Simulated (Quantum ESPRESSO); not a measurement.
A run of Quantum ESPRESSO 7.5:

Contents of pw.in:

```
&CONTROL
  calculation = 'scf'
  prefix = 'pwscf'
  outdir = './tmp'
  pseudo_dir = './pseudo'
  tprnfor = .true.
  tstress = .true.
  disk_io = 'low'
/
&SYSTEM
  ibrav = 0
  celldm(1) = 8
  nat = 4
  ntyp = 3
  ecutwfc = 91
  nbnd = 36
  input_dft = 'rpbe'
  occupations = 'smearing'
  smearing = 'fd'
  degauss = 0.00367493
/
&ELECTRONS
  conv_thr = 8d-10
  electron_maxstep = 120
  mixing_beta = 0.5
/
ATOMIC_SPECIES
Zn    65.3800 Zn.upf
Hg   200.5920 Hg.upf
O     15.9990 O.upf
CELL_PARAMETERS alat
  0.7909614045657   0.0000000000000   0.0000000000000
  0.0000000000000   0.7909614045657   0.0000000000000
  0.0000000000000   0.0000000000000   1.0870625910333
ATOMIC_POSITIONS crystal
Zn     0.0000000000    0.0000000000    0.0000000000
Hg     0.5000000000    0.5000000000    0.5000000000
O      0.0000000000    0.0000000000    0.5000000000
O      0.5000000000    0.5000000000    0.0000000000
K_POINTS automatic
4 4 4 1 1 1
```

File relax.in:

```
&CONTROL
  calculation = 'vc-relax'
  prefix = 'pwscf'
  outdir = './tmp'
  pseudo_dir = './pseudo'
  tprnfor = .true.
  tstress = .true.
  disk_io = 'low'
  nstep = 40
  forc_conv_thr = 0.0001
  etot_conv_thr = 1d-06
/
&SYSTEM
  ibrav = 0
  celldm(1) = 8
  nat = 4
  ntyp = 3
  ecutwfc = 91
  nbnd = 36
  input_dft = 'rpbe'
  occupations = 'smearing'
  smearing = 'fd'
  degauss = 0.00367493
/
&ELECTRONS
  conv_thr = 8d-10
  electron_maxstep = 120
  mixing_beta = 0.5
/
&IONS
  ion_dynamics = 'bfgs'
/
&CELL
  cell_dynamics = 'bfgs'
  press = 0
  press_conv_thr = 0.2
/
ATOMIC_SPECIES
Zn    65.3800 Zn.upf
Hg   200.5920 Hg.upf
O     15.9990 O.upf
CELL_PARAMETERS alat
  0.7909614045657   0.0000000000000   0.0000000000000
  0.0000000000000   0.7909614045657   0.0000000000000
  0.0000000000000   0.0000000000000   1.0870625910333
ATOMIC_POSITIONS crystal
Zn     0.0000000000    0.0000000000    0.0000000000
Hg     0.5000000000    0.5000000000    0.5000000000
O      0.0000000000    0.0000000000    0.5000000000
O      0.5000000000    0.5000000000    0.0000000000
K_POINTS automatic
4 4 4 1 1 1
```

gamma.in

```
&CONTROL
  calculation = 'bands'
  prefix = 'pwscf'
  outdir = './tmp'
  pseudo_dir = './pseudo'
  disk_io = 'low'
  verbosity = 'high'
/
&SYSTEM
  ibrav = 0
  celldm(1) = 8
  nat = 4
  ntyp = 3
  ecutwfc = 91
  nbnd = 36
  input_dft = 'rpbe'
  occupations = 'smearing'
  smearing = 'fd'
  degauss = 0.00367493
/
&ELECTRONS
  conv_thr = 1d-08
  electron_maxstep = 120
  mixing_beta = 0.5
  diago_full_acc = .true.
  startingwfc = 'random'
/
ATOMIC_SPECIES
Zn    65.3800 Zn.upf
Hg   200.5920 Hg.upf
O     15.9990 O.upf
CELL_PARAMETERS alat
  0.7878108526511   0.0000000000000   0.0000000000000
  0.0000000000000   0.7878108526511   0.0000000000000
  0.0000000000000   0.0000000000000   1.1305804402066
ATOMIC_POSITIONS crystal
Zn     0.0000000000    0.0000000000    0.0000000000
Hg     0.5000000000    0.5000000000    0.5000000000
O      0.0000000000    0.0000000000    0.5000000000
O      0.5000000000    0.5000000000    0.0000000000
K_POINTS crystal
1
0.0 0.0 0.0 1
```

The input scf2.in:

```
&CONTROL
  calculation = 'scf'
  prefix = 'pwscf'
  outdir = './tmp'
  pseudo_dir = './pseudo'
  tprnfor = .true.
  tstress = .true.
  disk_io = 'low'
/
&SYSTEM
  ibrav = 0
  celldm(1) = 8
  nat = 4
  ntyp = 3
  ecutwfc = 91
  nbnd = 36
  input_dft = 'rpbe'
  occupations = 'smearing'
  smearing = 'fd'
  degauss = 0.00367493
/
&ELECTRONS
  conv_thr = 1d-13
  electron_maxstep = 120
  mixing_beta = 0.5
  startingpot = 'file'
/
ATOMIC_SPECIES
Zn    65.3800 Zn.upf
Hg   200.5920 Hg.upf
O     15.9990 O.upf
CELL_PARAMETERS alat
  0.7878108526511   0.0000000000000   0.0000000000000
  0.0000000000000   0.7878108526511   0.0000000000000
  0.0000000000000   0.0000000000000   1.1305804402066
ATOMIC_POSITIONS crystal
Zn     0.0000000000    0.0000000000    0.0000000000
Hg     0.5000000000    0.5000000000    0.5000000000
O      0.0000000000    0.0000000000    0.5000000000
O      0.5000000000    0.5000000000    0.0000000000
K_POINTS automatic
4 4 4 1 1 1
```

File ph.in:

```
phonons of ZnHgO2
&INPUTPH
  prefix = 'pwscf'
  outdir = './tmp'
  tr2_ph = 1d-18
  fildyn = 'dyn'
  niter_ph = 90
  alpha_mix(1) = 0.4
/
0.0000000000 0.0000000000 0.0000000000
```

Contents of dynmat.in:

```
&INPUT
  fildyn = 'dyn'
  asr = 'crystal'
  filout = 'dynmat.disp'
  fileig = 'dynmat.eig'
/
```

Potentials or basis: unnamed-code NC SR PBE.

Run with:

```bash
$ OMP_NUM_THREADS=1 mpirun -n 4 pw.x -nk 2 -in pw.in > pw.out
$ OMP_NUM_THREADS=1 mpirun -n 4 pw.x -nk 2 -in relax.in > relax.out
$ OMP_NUM_THREADS=1 mpirun -n 4 pw.x -in gamma.in > gamma.out
$ OMP_NUM_THREADS=1 mpirun -n 4 pw.x -nk 2 -in scf2.in > scf2.out
$ OMP_NUM_THREADS=1 mpirun -n 4 ph.x -nk 2 -in ph.in > ph.out
$ OMP_NUM_THREADS=1 mpirun -n 1 dynmat.x -in dynmat.in > dynmat.out
```

Hardware: 4 MPI ranks on Intel(R) Xeon(R) Processor @ 2.50GHz (Skylake/Cascade Lake), with other jobs on the host.

Question: How long does it take, and how much memory?

Answer: Wall time 13 min on 4 MPI ranks on Intel(R) Xeon(R) Processor @ 2.50GHz (Skylake/Cascade Lake), with other jobs on the host, peak memory 0.32 GiB a rank. Counts: scf iterations 118, k pools 2, bands 36, ion steps 11, k points 6, g dense 40845.
